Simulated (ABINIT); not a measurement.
# PtS (Fm-3m) in ABINIT: single point with PBE

Aim: the single point of PtS with PBE.

Everything below comes from runs of ABINIT 10.8.3 (patched build). Logs are shortened: lines on timing, memory, paths and dates and some standing lists are left out, and cuts for length are marked. The log counts tension as positive stress, the text compression.

### 1 The structure

It takes space group Fm-3m (No. 225, cubic). Conventional cell: a = 5.335 Å, b = 5.335 Å, c = 5.335 Å, α = 90.00°, β = 90.00°, γ = 90.00°. Around Pt (site symmetry m-3m) lie 6 S at 2.67 Å. S (site symmetry m-3m) has 6 Pt at 2.67 Å as nearest neighbours.

The cell comes from a database or a generator and needn't be the stable form of this composition.

### 2 Single point, PBE

The input, run.abi:

```
# Pseudopotentials
pp_dirpath "./"
pseudos "Pt.upf, S.upf"

# Structure
acell 3*1.0 Angstrom
rprim
     0.0000000000     2.6675501800     2.6675501800
     2.6675501800     0.0000000000     2.6675501800
     2.6675501800     2.6675501800     0.0000000000
ntypat 2
znucl 78 16
natom 2
typat 1 2
xred
     0.5000000000     0.5000000000     0.5000000000
     0.0000000000     0.0000000000     0.0000000000

# Plane-wave basis
ecut 952.398519 eV

# k points
kptopt 1
ngkpt 7 7 7
nshiftk 1
shiftk 0.0 0.0 0.0

# Exchange and correlation
ixc 11

# Bands and occupations
nband 16
occopt 3
tsmear 0.05 eV

# SCF cycle
nstep 100
tolvrs 1.0e-10

# Output
iomode 3
prtwf 0
prtden 0
prteig 0
prtebands 0
enunit 1
```

Potentials or basis: PseudoDojo NC SR PBE v0.4.1 standard.

Command:

```
> mpirun --bind-to none -np 4 abinit run.abi > log 2>&1
```

run.abo:

```text
.Version 10.8.3 of ABINIT
 Symmetries : space group Fm -3 m (#225); Bravais cF (face-center cubic)
================================================================================
 Values of the parameters that define the memory need of the present run
     intxc =       0    ionmov =       0      iscf =       7    lmnmax =       8
     lnmax =       8     mgfft =      40  mpssoang =       4    mqgrid =    3001
     natom =       2  nloc_mem =       1    nspden =       1   nspinor =       1
    nsppol =       1      nsym =      48    n1xccc =    2501    ntypat =       2
    occopt =       3   xclevel =       2
       mpw =        2561          nfft =       64000          nkpt =          20
================================================================================
================================================================================

--------------------------------------------------------------------------------
------------- Echo of variables that govern the present computation ------------
--------------------------------------------------------------------------------
 -outvars: echo values of preprocessed input variables --------
            acell      1.8897261259E+00  1.8897261259E+00  1.8897261259E+00 Bohr
              amu      1.95080000E+02  3.20660000E+01
             ecut      3.50000000E+01 Hartree
           enunit           1
              ixc          11
         kptrlatt        7    0    0      0    7    0      0    0    7
          kptrlen      4.99027528E+01
            natom           2
            nband          16
            ngfft          40      40      40
             nkpt          20
            nstep         100
             nsym          48
           ntypat           2
           occopt           3
           prtden           0
        prtebands           0
           prteig           0
            prtwf           0
            rprim      0.0000000000E+00  2.6675501800E+00  2.6675501800E+00
                       2.6675501800E+00  0.0000000000E+00  2.6675501800E+00
                       2.6675501800E+00  2.6675501800E+00  0.0000000000E+00
          spgroup         225
           tolvrs      1.00000000E-10
           tsmear      1.83746611E-03 Hartree
            typat      1  2
           xangst      2.6675501800E+00  2.6675501800E+00  2.6675501800E+00
                       0.0000000000E+00  0.0000000000E+00  0.0000000000E+00
            xcart      5.0409392673E+00  5.0409392673E+00  5.0409392673E+00
                       0.0000000000E+00  0.0000000000E+00  0.0000000000E+00
             xred      5.0000000000E-01  5.0000000000E-01  5.0000000000E-01
                       0.0000000000E+00  0.0000000000E+00  0.0000000000E+00
            znucl       78.00000   16.00000

================================================================================

 chkinp: Checking input parameters for consistency.

[... 89 lines left out ...]
...

 Integrated electronic density in atomic spheres:
 ------------------------------------------------
 Atom  Sphere_radius  Integrated_density
    1        2.00000         14.49675089
    2        2.00000          3.73606177
================================================================================

 ----iterations are completed or convergence reached----

 Mean square residual over all n,k,spin=   10.298E-07; max=  12.522E-05
 reduced coordinates (array xred) for    2 atoms
       0.500000000000      0.500000000000      0.500000000000
       0.000000000000      0.000000000000      0.000000000000
 rms dE/dt=  0.0000E+00; max dE/dt=  0.0000E+00; dE/dt below (all hartree)
    1       0.000000000000      0.000000000000      0.000000000000
    2       0.000000000000      0.000000000000      0.000000000000

 cartesian coordinates (angstrom) at end:
    1      2.66755018000000     2.66755018000000     2.66755018000000
    2      0.00000000000000     0.00000000000000     0.00000000000000

 cartesian forces (hartree/bohr) at end:
    1     -0.00000000000000    -0.00000000000000    -0.00000000000000
    2     -0.00000000000000    -0.00000000000000    -0.00000000000000
 frms,max,avg= 0.0000000E+00 0.0000000E+00   0.000E+00  0.000E+00  0.000E+00 h/b

 cartesian forces (eV/Angstrom) at end:
    1     -0.00000000000000    -0.00000000000000    -0.00000000000000
    2     -0.00000000000000    -0.00000000000000    -0.00000000000000
 frms,max,avg= 0.0000000E+00 0.0000000E+00   0.000E+00  0.000E+00  0.000E+00 e/A
 length scales=  1.889726125908  1.889726125908  1.889726125908 bohr
              =  1.000000000000  1.000000000000  1.000000000000 angstroms
 Fermi (or HOMO) energy (eV) =   8.16721   Average Vxc (eV)= -11.52450
 Eigenvalues (   eV  ) for nkpt=  20  k points:
 kpt#   1, nband= 16, wtk=  0.00292, kpt=  0.0000  0.0000  0.0000 (reduced coord)
 -89.47336  -43.61866  -43.61866  -43.61866   -5.84899    5.75482    5.75482    5.78817
   5.78817    5.78817    6.61009    6.61009    6.61009    9.32297   19.33253   19.34948
 prteigrs : prtvol=0 or 1, do not print more k-points.

--- !EnergyTerms
iteration_state     : {dtset: 1, }
comment             : Components of total free energy in Hartree
kinetic             :  4.10670560137537E+01
hartree             :  3.07848766271718E+01
xc                  : -2.68536329350826E+01
Ewald energy        : -9.35308158757170E+01
psp_core            :  3.33110028282518E+00
local_psp           : -1.05835851738043E+02
non_local_psp       :  9.42500018123703E+00
internal            : -1.41612267443854E+02
'-kT*entropy'       : -3.04006889391015E-04
total_energy        : -1.41612571450744E+02
total_energy_eV     : -3.85347437903277E+03
band_energy         : -1.37328241548720E+01
...

 Cartesian components of stress tensor (hartree/bohr^3)
  sigma(1 1)=  6.05320991E-04  sigma(3 2)=  0.00000000E+00
  sigma(2 2)=  6.05320991E-04  sigma(3 1)=  0.00000000E+00
  sigma(3 3)=  6.05320991E-04  sigma(2 1)=  0.00000000E+00

-Cartesian components of stress tensor (GPa)         [Pressure= -1.7809E+01 GPa]
- sigma(1 1)=  1.78091584E+01  sigma(3 2)=  0.00000000E+00
- sigma(2 2)=  1.78091584E+01  sigma(3 1)=  0.00000000E+00
- sigma(3 3)=  1.78091584E+01  sigma(2 1)=  0.00000000E+00

== END DATASET(S) ==============================================================
================================================================================

 -outvars: echo values of variables after computation  --------
            acell      1.8897261259E+00  1.8897261259E+00  1.8897261259E+00 Bohr
           etotal     -1.4161257145E+02
            fcart     -0.0000000000E+00 -0.0000000000E+00 -0.0000000000E+00
                      -0.0000000000E+00 -0.0000000000E+00 -0.0000000000E+00
            rprim      0.0000000000E+00  2.6675501800E+00  2.6675501800E+00
                       2.6675501800E+00  0.0000000000E+00  2.6675501800E+00
                       2.6675501800E+00  2.6675501800E+00  0.0000000000E+00
           strten      6.0532099092E-04  6.0532099092E-04  6.0532099092E-04
                       0.0000000000E+00  0.0000000000E+00  0.0000000000E+00
           xangst      2.6675501800E+00  2.6675501800E+00  2.6675501800E+00
                       0.0000000000E+00  0.0000000000E+00  0.0000000000E+00
             xred      5.0000000000E-01  5.0000000000E-01  5.0000000000E-01
                       0.0000000000E+00  0.0000000000E+00  0.0000000000E+00
 Calculation completed.
```

It took 14 s on 4 MPI ranks of Arm Neoverse N1, shared host; peak memory 0.28 GiB.

What came out:

```yaml
Free_energy: -3853.4744 eV
Band_gap_on_the_k_mesh: none (metal or under the smearing width)
Valence_electrons_inside_the_program's_atomic_spheres: Pt 14.50; S 3.74
```

Caveat: the cutoff is too short for stress, so the log's stress isn't used. Spin-orbit coupling is left out, which matters for the levels of Pt.
